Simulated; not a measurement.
An input:

```yaml
crystal:
  lattice:
    - [3.2469067398, 0.0, 0.0]
    - [-1.6234533699, 2.8119037204, 0.0]
    - [0.0, 0.0, 10.3753861564]
  atoms:
    - { symbol: Sc, position: [1.0, 1.0, 0.0] }
    - { symbol: Sc, position: [1.0, 1.0, 0.5] }
    - { symbol: Sc, position: [0.3333333333, 0.6666666667, 0.25] }
    - { symbol: Sc, position: [0.6666666667, 0.3333333333, 0.75] }
hamiltonian:
  xc: rpbe
  pseudopotentials:
    kind: paw
    paw:
      Sc: "pseudopotentials/Sc.paw"
basis:
  ecutwfc: 420
  fft_grid_basis: typed
kpoints:
  mp_grid: { grid: [12, 12, 4], shift: [0, 0, 0] }
magnetization:
  spin_polarized: false
scf:
  occupations: { method: fermi_dirac, width: 0.1 }
  lower_state_search: "off"
output:
  stress: true
```

and its output:

```
Engine: dft, x86_64-unknown-linux-gnu
Pseudopotentials: kind: paw
Pseudopotential: Sc, paw, valence charge 11, recommended cutoff 420 eV (normal) 
Functional definition: RPBE
  parameter kappa = 0.804
  parameter beta = 0.06672455060314922
  exchange = rpbe_x(kappa = kappa, mu = beta*pi^2/3)
  correlation = pbe_c(beta = beta)
Crystal: 4 atoms, lattice volume = 94.727 Å³
Basis set: ecut = 420 eV, 1895 PW (Γ)
Bands: 27, of which v1, the nominal top of the filled ones, is band 22 counted from 1 (21 counted from 0)
Symmetry: 24 space group operations
Space group: P63/mmc (ITA 194), of the structure as read, at distance tolerance 4.6e-5 Å
k-points: 57 of 576
Non-local potential: Sc, projectors of the file, l = 0: 3, l = 1: 2, l = 2: 3, l = 3: 1
PAW form: soft (Blöchl's): semilocal exchange-correlation on the pseudo side does not see the compensation charge
PAW frozen core: Sc, regenerated for the run's functional, and the local potential with it (the file was generated under x = pbe(κ = 0.804, μ = 0.2195149727645171), c = pbe(β = 0.06672455060314922))
PAW one-centre angular grid: Sc, 590 points (default); XC on 64 Gauss nodes
Initial density: superposition of atomic densities (neutral atoms: chi_scale 0, normalization atom), corrected by the library's trained network
Initial wavefunctions: pseudopotential atomic-orbital guess
Functional: x = rpbe, c = pbe(β = 0.06672455060314922)
SCF iter   1: F=—  HF=-8560.555160 eV  |F-HF|=—  |Δ(HF+E_count)|=         —  Δρ=2.61e-3  dr2=8.82e-3  ethr=1.77e-3  ⟨swp⟩=3.9  Hψ=12340  notcnv=0
automatic band count: the SCF goes on with 32 bands, as 27 were too few: the levels above may hold too much charge
SCF iter   2: F=—  HF=-8560.555483 eV  |F-HF|=—  |Δ(HF+E_count)|=   3.23e-4  Δρ=1.56e-3  dr2=2.57e-3  ethr=2.00e-5  ⟨swp⟩=1.1  Hψ=2288  notcnv=0
SCF iter   3: F=—  HF=-8560.556096 eV  |F-HF|=—  |Δ(HF+E_count)|=   6.13e-4  Δρ=3.12e-4  dr2=1.06e-4  ethr=5.85e-6  ⟨swp⟩=1.9  Hψ=2043  notcnv=0
SCF iter   4: F=—  HF=-8560.556102 eV  |F-HF|=—  |Δ(HF+E_count)|=   6.25e-6  Δρ=4.17e-5  dr2=1.39e-6  ethr=2.42e-7  ⟨swp⟩=2.3  Hψ=2272  notcnv=0
SCF iter   5: F=—  HF=-8560.556103 eV  |F-HF|=—  |Δ(HF+E_count)|=   9.61e-7  Δρ=1.06e-5  dr2=6.33e-8  ethr=3.15e-9  ⟨swp⟩=2.0  Hψ=2252  notcnv=0
SCF iter   6: F=-8560.556103 eV  HF=-8560.556103 eV  |F-HF|=1.08e-9  |Δ(HF+E_count)|=   5.84e-8  Δρ=2.34e-6  dr2=3.77e-9  ethr=1.44e-10  ⟨swp⟩=1.6  Hψ=5292  notcnv=0
SCF 1 converged in 6 iterations: F = -8560.556103 eV  dr2 = 3.77e-9
SCF converged after 6 iterations
Free energy (F): -8560.556103 eV
Harris-Foulkes:  -8560.556103 eV  (|F-HF|=1.08e-9)
Internal energy: -8560.317123 eV  (E = F + TS)
E sigma→0 (E₀):  -8560.436613 eV
Entropy (-TS):   -0.238981 eV (-59.745 meV/atom)
Fermi energy:    9.868399 eV
--- Per-component energies (eV) ---
  E_band       = -648.354094
  E_kinetic    = 1044.908173
  E_local      = -3302.968451  (includes V_loc(G=0)·N_el)
  E_nonlocal   = 329.848616
  E_hartree    = 1129.727413
  E_xc         = -418.626137
  E_vxc        = -516.704301  (∫ρ·V_xc dr)
  E_paw        = -3838.467797  (= ΣΔE_a)
  E_vpaw       = -462.892009  (= ΣTr[D̂ρ^β])
  E_aug_tail   = 0.000039  (compensation charges beyond the density's cutoff)
  E_ewald      = -3504.530587
  E_core_change = -0.208391  (= ΣΔE_core)
  E_smearing   = -0.238981  (= −TS)
  E_closure    = 0.000000  (closes the sum)
  Σ components = -8560.556103   (vs F -8560.556103, Δ=0.00e0)
--- Stress (GPa, compression-positive) ---
        4.642213       0.000000       0.000000
       -0.000000       4.642213       0.000000
        0.000000       0.000000       4.624770
  P = ⅓ Tr σ = 4.6364 GPa (46.364 kbar)
```

Cost: the RPBE equation of state behind this (4 atoms in its input) needed 3.4 s of wall time on 2 threads (processor not recorded). The program was a development build.
